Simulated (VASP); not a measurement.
# CoSi2 in VASP: relaxation of the atoms with PBE

Aim: the relaxation of the atoms of CoSi2 with PBE.

Program: VASP 6.6.1. These are calculated values, not measurements. Logs are shortened: lines on timing, memory, paths and dates and some standing lists are left out, and cuts for length are marked.

**1. Starting point**

The cell holds a slab with vacuum, 6 atoms: a = 3.867 Å, b = 3.867 Å, c = 36.794 Å, α = 90.00°, β = 90.00°, γ = 120.00°.

The cell was built by a generator and needn't be a form met in nature.

**2. Relaxation of the atoms, PBE**

INCAR reads:

```
SYSTEM = CoSi2
PREC     = Accurate       ! precision mode
ENCUT    = 520            ! plane-wave cutoff, eV
EDIFF    = 1E-6           ! SCF threshold, eV
ISMEAR   = 1              ! smearing method
SIGMA    = 0.1            ! smearing width, eV
LREAL    = .False.        ! projectors in reciprocal space
LASPH    = .True.         ! aspherical terms in the spheres
NELM     = 120            ! most SCF steps
ALGO     = Fast           ! electronic algorithm
ISIF     = 2              ! what is computed and relaxed
LWAVE    = .False.        ! write WAVECAR
LCHARG   = .False.        ! write CHGCAR
LDIPOL   = .True.       
IDIPOL   = 3            
DIPOL    = 0.5 0.5 0.500
GGA      = PE             ! functional
IBRION   = 2              ! ionic algorithm
NSW      = 90             ! ionic steps
EDIFFG   = -0.02          ! ionic threshold
KPAR     = 2
```

KPOINTS reads:

```
regular mesh
0
Gamma
  10 10 1
  0 0 0
```

POSCAR reads:

```
CoSi2
1.0
    3.8668983000      0.0000000000      0.0000000000
   -1.9334491000      3.3488322000      0.0000000000
    0.0000000000      0.0000000000     36.7943833900
Si Co
4 2
Direct
    0.0000000000      0.0000000000      0.4385975100
    0.3333330000      0.6666670000      0.4795325000
    0.6666670000      0.3333330000      0.5204675000
    0.0000000000      0.0000000000      0.5614024900
    0.6666670000      0.3333330000      0.4590650000
    0.3333330000      0.6666670000      0.5409350000
```

Potentials or basis: VASP PAW PBE potentials, release 64 (Si, Co).

Launch:

```bash
cat potpaw_PBE.64/Si/POTCAR potpaw_PBE.64/Co/POTCAR > POTCAR
mpirun -np 2 vasp_std > vasp.out
```

OUTCAR:

```text
SYSTEM = CoSi2
   PREC = Accurate
   ENCUT = 520
   EDIFF = 1E-6
   ISMEAR = 1
   LREAL = .False.
   LASPH = .True.
   NELM = 120
   ISIF = 2
   GGA = PE
   IBRION = 2
   NSW = 90
   EDIFFG = -0.02

 ion  position               nearest neighbor table
   1  0.000  0.000  0.439-   5 2.36   5 2.36   5 2.36   2 2.69   2 2.69   2 2.69
   2  0.333  0.667  0.480-   6 2.26   5 2.36   5 2.36   5 2.36   1 2.69   3 2.69   3 2.69   1 2.69
                             1 2.69   3 2.69
   3  0.667  0.333  0.520-   5 2.26   6 2.36   6 2.36   6 2.36   4 2.69   2 2.69   2 2.69   4 2.69
                             4 2.69   2 2.69
   4  0.000  0.000  0.561-   6 2.36   6 2.36   6 2.36   3 2.69   3 2.69   3 2.69
   5  0.667  0.333  0.459-   3 2.26   1 2.36   2 2.36   2 2.36   1 2.36   1 2.36   2 2.36
   6  0.333  0.667  0.541-   2 2.26   4 2.36   3 2.36   3 2.36   4 2.36   4 2.36   3 2.36

  LATTYP: Found a hexagonal cell.
 ALAT       =     3.8668983000
 C/A-ratio  =     9.5152187969

  Lattice vectors:

 A1 = (   3.8668983000,   0.0000000000,   0.0000000000)
 A2 = (  -1.9334491000,   3.3488322000,   0.0000000000)
 A3 = (   0.0000000000,   0.0000000000,  36.7943833900)

Analysis of symmetry for initial positions (statically):
=====================================================================
 Subroutine PRICEL returns:
 Original cell was already a primitive cell.

 Routine SETGRP: Setting up the symmetry group for a
 hexagonal supercell.

 Subroutine GETGRP returns: Found 12 space group operations
 (whereof 12 operations were pure point group operations)
 out of a pool of 24 trial point group operations.

The static configuration has the point symmetry D_3d.

Analysis of symmetry for dynamics (positions and initial velocities):
=====================================================================
 Subroutine PRICEL returns:
 Original cell was already a primitive cell.

 Routine SETGRP: Setting up the symmetry group for a
 hexagonal supercell.

 Subroutine GETGRP returns: Found 12 space group operations
 (whereof 12 operations were pure point group operations)
 out of a pool of 24 trial point group operations.

The dynamic configuration has the point symmetry D_3d.

 Subroutine INISYM returns: Found 12 space group operations
 (whereof 12 operations are pure point group operations),
 and found     1 'primitive' translations

----------------------------------------------------------------------------------------

                                     Primitive cell

  volume of cell :     476.4723

  direct lattice vectors                    reciprocal lattice vectors
     3.866898300  0.000000000  0.000000000     0.258605198  0.149305775  0.000000000
    -1.933449100  3.348832200  0.000000000     0.000000000  0.298611558  0.000000000
     0.000000000  0.000000000 36.794383390     0.000000000  0.000000000  0.027178061

  length of vectors
     3.866898300  3.866898308 36.794383390     0.298611558  0.298611558  0.027178061

  position of ions in fractional coordinates (direct lattice)
     0.000000000  0.000000000  0.438597510
     0.333333000  0.666667000  0.479532500
     0.666667000  0.333333000  0.520467500
     0.000000000  0.000000000  0.561402490
     0.666667000  0.333333000  0.459065000
     0.333333000  0.666667000  0.540935000

  ion indices of the primitive-cell ions
   primitive index   ion index
                 1           1
                 2           2
                 3           3
                 4           4
                 5           5
                 6           6

----------------------------------------------------------------------------------------

 KPOINTS: regular mesh

Automatic generation of k-mesh.
 Grid dimensions read from file:
 generate k-points for:   10   10    1

 Generating k-lattice:

  Cartesian coordinates                     Fractional coordinates (reciprocal lattice)
     0.025860520  0.014930578  0.000000000     0.100000000 -0.000000000  0.000000000
     0.000000000  0.029861156  0.000000000     0.000000000  0.100000000  0.000000000
     0.000000000  0.000000000  0.027178061     0.000000000  0.000000000  1.000000000

  Length of vectors
     0.029861156  0.029861156  0.027178061

  Shift w.r.t. Gamma in fractional coordinates (k-lattice)
     0.000000000  0.000000000  0.000000000

 Subroutine IBZKPT returns following result:
 ===========================================

 Found     14 irreducible k-points:

 Following reciprocal coordinates:
            Coordinates               Weight
  0.000000  0.000000  0.000000      1.000000
  0.100000 -0.000000  0.000000      6.000000
  0.200000 -0.000000  0.000000      6.000000
  0.300000  0.000000  0.000000      6.000000
  0.400000 -0.000000  0.000000      6.000000
  0.500000 -0.000000  0.000000      3.000000
  0.100000  0.100000  0.000000      6.000000
  0.200000  0.100000  0.000000     12.000000
  0.300000  0.100000  0.000000     12.000000
  0.400000  0.100000  0.000000     12.000000
  0.200000  0.200000  0.000000      6.000000
  0.300000  0.200000  0.000000     12.000000
  0.400000  0.200000  0.000000      6.000000
  0.300000  0.300000  0.000000      6.000000
   k-points           NKPTS =     14   k-points in BZ     NKDIM =     14   number of bands    NBANDS=     21
   number of dos      NEDOS =    301   number of ions     NIONS =      6
   total plane-waves  NPLWV = 252000
   dimension x,y,z NGX =    30 NGY =   30 NGZ =  280
   dimension x,y,z NGXF=    60 NGYF=   60 NGZF=  560
   ions per type =               4   2
   NGX,Y,Z   is equivalent  to a cutoff of  12.90, 12.90, 12.65 a.u.
   NGXF,Y,Z  is equivalent  to a cutoff of  25.80, 25.80, 25.30 a.u.
 SYSTEM =  CoSi2
   PREC   = accura    normal or accurate (medium, high low for compatibility)
   ISTART =      0    job   : 0-new  1-cont  2-samecut
   ICHARG =      2    charge: 1-file 2-atom 10-const
   ISPIN  =      1    spin polarized calculation?
   LNONCOLLINEAR =      F non collinear calculations
   LSORBIT =      F    spin-orbit coupling
   LASPH  =      T    aspherical Exc in radial PAW
   ENCUT  =  520.0 eV  38.22 Ry    6.18 a.u.   7.19  7.19 68.41*2*pi/ulx,y,z
   NELM   =    120;   NELMIN=  2; NELMDL= -5     # of ELM steps
   EDIFF  = 0.1E-05   stopping-criterion for ELM
   LREAL  =      F    real-space projection
   EDIFFG = -.2E-01   stopping-criterion for IOM
   NSW    =     90    number of steps for IOM
   IBRION =      2    ionic relax: 0-MD 1-quasi-New 2-CG
   NFREE  =      1    steps in history (QN), initial steepest desc. (CG)
   ISIF   =      2    stress and relaxation
   ISYM   =      2    0-nonsym 1-usesym 2-fastsym
   POTIM  = 0.5000    time-step for ionic-motion
   TEBEG  =    0.0;   TEEND  =   0.0 temperature during run
   PSTRESS=    0.0 pullay stress
   NELECT =      34.0000    total number of electrons
   NUPDOWN=      -1.0000    fix difference up-down
   EMIN   =  10.00;   EMAX   =-10.00  energy-range for DOS
   EFERMI =   0.00;   METHOD = LEGACY
   ISMEAR =     1;   SIGMA  =   0.10  broadening in eV -4-tet -1-fermi 0-gaus
   EFERMI_NEDOS =   21; number of points for ismear=-14 and -15
   IALGO  =     68    algorithm
   IMIX   =      4    mixing-type and parameters
     AMIX     =   0.40;   BMIX     =  1.00
     AMIX_MAG =   1.60;   BMIX_MAG =  1.00
  volume/ion in A,a.u.               =      79.41       535.90
  Fermi-wavevector in a.u.,A,eV,Ry     =   0.679029  1.283180  6.273387  0.461081
  Thomas-Fermi vector in A             =   1.757107
   LORBIT       =      0    0 simple, 1 ext, 2 COOP (PROOUT), +10 PAW based schemes
   GGA     = PE    functional components
   LHFCALC =     F    Hartree Fock is set to
   AEXX    =    0.0000 exact exchange contribution
   IVDW    =     0    specifies the selected vdW correction
   LEPSILON=     F    determine dielectric tensor
   LRPA    =     F    only Hartree local field effects (RPA)
 conjugate gradient relaxation of ions
 non-spin polarized calculation
 RMM-DIIS sequential band-by-band and
 Methfessel and Paxton  Order N= 1 SIGMA  =   0.10
  energy-cutoff  :      520.00
  volume of cell :      476.47
 maximum number of plane-waves:     12883
 NGX is ok and might be reduce to    30
   NGX = 15   NGY = 15   NGZ =137

--------------------------------------- Ionic step        1  -------------------------------------------

 number of electron      33.9999987 magnetization

 Free energy of the ion-electron system (eV)
  ---------------------------------------------------
  ext. energy  EPLUGINS =         0.00000000
  ---------------------------------------------------
  free energy    TOTEN  =       -36.21653347 eV

  energy without entropy =      -36.21895414  energy(sigma->0) =      -36.21734036

------------------------ aborting loop because EDIFF is reached ----------------------------------------

  FORCE on cell =-STRESS in cart. coord.  units (eV):
  Direction    XX          YY          ZZ          XY          YZ          ZX
  --------------------------------------------------------------------------------------
  -------------------------------------------------------------------------------------
  Total       -5.6203355     -5.6203356     -0.1591902     -0.0000001     -0.0000000      0.0000000
  in kB      -18.8988403    -18.8988407     -0.5352900     -0.0000003     -0.0000000      0.0000000
  external PRESSURE =     -12.7776570 kB  Pullay stress =       0.0000000 kB
[... 221 lines left out ...]
  FREE ENERGIE OF THE ION-ELECTRON SYSTEM (eV)
  ---------------------------------------------------
  free  energy   TOTEN  =       -36.3038041167 eV

  energy  without entropy=      -36.3021263288  energy(sigma->0) =      -36.30324485

 dipolmoment           0.000000      0.000000      0.000000 electrons x Angstroem

--------------------------------------- Ionic step        7  -------------------------------------------

 number of electron      33.9999993 magnetization

 dipolmoment           0.000000      0.000000     -0.000000 electrons x Angstroem

 Free energy of the ion-electron system (eV)
  ---------------------------------------------------
  ext. energy  EPLUGINS =         0.00000000
  ---------------------------------------------------
  free energy    TOTEN  =       -36.30442544 eV

  energy without entropy =      -36.30264978  energy(sigma->0) =      -36.30383355

 E-fermi :  -2.6562     XC(G=0):  -2.4298

 val. band max:       -2.6992488102   @ k =   0.1000   0.1000   0.0000
 cond. band min:      -2.6214169743   @ k =   0.3000   0.2000   0.0000
 fundamental gap:      0.0778318359
 Fermi energy:        -2.6562255343

 k-point     1 :       0.0000    0.0000    0.0000
  band No.  band energies     occupation
      1     -14.9534      2.00000
      2     -12.9520      2.00000
      3      -9.3602      2.00000
      4      -6.3965      2.00000
      5      -6.3965      2.00000
      6      -6.1645      2.00000
[... 325 lines left out ...]
     20      -1.4033     -0.00000
     21       1.0450      0.00000

------------------------ aborting loop because EDIFF is reached ----------------------------------------

 vacuum level on the upper side and lower side of the slab       (xc-potential included)        -0.012        -0.012

  FORCE on cell =-STRESS in cart. coord.  units (eV):
  Direction    XX          YY          ZZ          XY          YZ          ZX
  --------------------------------------------------------------------------------------
  -------------------------------------------------------------------------------------
  Total       -4.3424242     -4.3424243     -0.0170985     -0.0000001      0.0000000      0.0000000
  in kB      -14.6017585    -14.6017588     -0.0574951     -0.0000002      0.0000000      0.0000000
  external PRESSURE =      -9.7536708 kB  Pullay stress =       0.0000000 kB

 VOLUME and BASIS-vectors are now :
 -----------------------------------------------------------------------------
  energy-cutoff  :      520.00
  volume of cell :      476.47
      direct lattice vectors                 reciprocal lattice vectors
     3.866898300  0.000000000  0.000000000     0.258605198  0.149305775  0.000000000
    -1.933449100  3.348832200  0.000000000     0.000000000  0.298611558  0.000000000
     0.000000000  0.000000000 36.794383390     0.000000000  0.000000000  0.027178061
[... 12 lines left out ...]
  FREE ENERGIE OF THE ION-ELECTRON SYSTEM (eV)
  ---------------------------------------------------
  free  energy   TOTEN  =       -36.3044254379 eV

  energy  without entropy=      -36.3026497787  energy(sigma->0) =      -36.30383355

 reached required accuracy - stopping structural energy minimisation

 vacuum level on the upper side and lower side of the slab         2.444         2.444
```

Run time: 5.5 min. Hardware: 2 MPI ranks of AMD EPYC 9R45 (Zen 5), shared host; peak memory 0.66 GiB.

What came out:

- Free energy: -36.3044 eV
- Energy gained by relaxing: 14.6 meV/atom
- Ionic steps: 7
- Largest force after relaxing: 0.020 eV/Å
- Band gap on the k mesh: none (metal or under the smearing width)

Forces on the atoms (eV/Å):
```
Si   0.000  0.000  0.003
Si   0.000  0.000 -0.020
Si   0.000  0.000  0.020
Si   0.000  0.000 -0.003
Co   0.000  0.000  0.000
Co   0.000  0.000  0.000
```

The path:
```csv
step,energy change (eV),largest force (eV/Å),pressure (GPa)
1,0.0000,0.7578,-1.28
2,-0.0681,0.3022,-1.32
3,-0.0714,0.2037,-1.33
4,-0.0776,0.1604,-1.25
5,-0.0871,0.0595,-1.04
6,-0.0873,0.0595,-0.99
7,-0.0879,0.0197,-0.98
```

Final structure:
```
CELL_PARAMETERS angstrom
3.86690 0.00000 0.00000
-1.93345 3.34883 0.00000
0.00000 0.00000 36.79438
ATOMIC_POSITIONS crystal
Si 0.00000 0.00000 0.44126
Si 0.33333 0.66667 0.47918
Si 0.66667 0.33333 0.52082
Si 0.00000 0.00000 0.55874
Co 0.66667 0.33333 0.45845
Co 0.33333 0.66667 0.54155
```

Spin polarisation is off, so any magnetic state and its effect on volume and gap are missing.
